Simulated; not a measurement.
The elements of this relaxed trial crystal are hidden behind letters.

```
lattice vectors (Å)
   4.3769    0.0000    0.0000
  -2.1884    3.7905    0.0000
   0.0000    0.0000    4.7185
fractional positions
X 0.0000 0.5000 0.3333
X 0.5000 0.5000 0.6667
X 0.5000 0.0000 0.0000
Z 0.8078 0.6155 0.5000
Z 0.1922 0.3845 0.5000
Z 0.8078 0.1922 0.1667
Z 0.1922 0.8078 0.1667
Z 0.3845 0.1922 0.8333
Z 0.6155 0.8078 0.8333
```

Level of theory: DFT PBE, scalar-relativistic, plane waves, PAW. Plane waves to 420 eV, a 6×6×6 mesh through Γ for the 9-atom cell and 0.02 eV Gaussian smearing; no spin polarisation.

```
Space group                              : P6_422 (No. 181)
Conventional cell                        : a = 4.377 Å, c = 4.719 Å
Volume per atom                          : 8.70 Å³
Density                                  : 0.70 g/cm³
Formation energy                         : −0.021 eV/atom
Gap on the 6×6×6 mesh of the 9-atom cell : 6.00 eV
```

Energies are uncorrected and count from the elements' standard states at the same level.

Question: X is an s-block element of period 2 and Z is an s-block element of period 1. Which elements are they?

Answer: X = Be, Z = H, so the formula is BeH2. Density times volume gives a mean mass of 0.70 × 8.70/1.6605 = 3.7 u per atom, and this set has 3.7 u. Among the elements that the hints allow, only these give it. Around Be lie 4 H at 1.42 Å; around H lie 2 Be at 1.42 Å.

Kohn–Sham gaps at this level usually fall short of measured ones. Symmetry constrained the relaxation, so the result can be a saddle point.

Wall-clock times with 9 atoms in the input, where recorded: PBE single point, 1.6 s; PBE cell relaxation, 3.1 s. They ran on 4 threads of Arm Neoverse V1. Launch command: `dft run input.yaml --threads 4 --pin off --max-ram 8192MiB --backend cpu --events-out ev --progress --plain --runs-dir out`. This isn't a like-for-like benchmark. The hosts were shared with other jobs. The program was a development build.
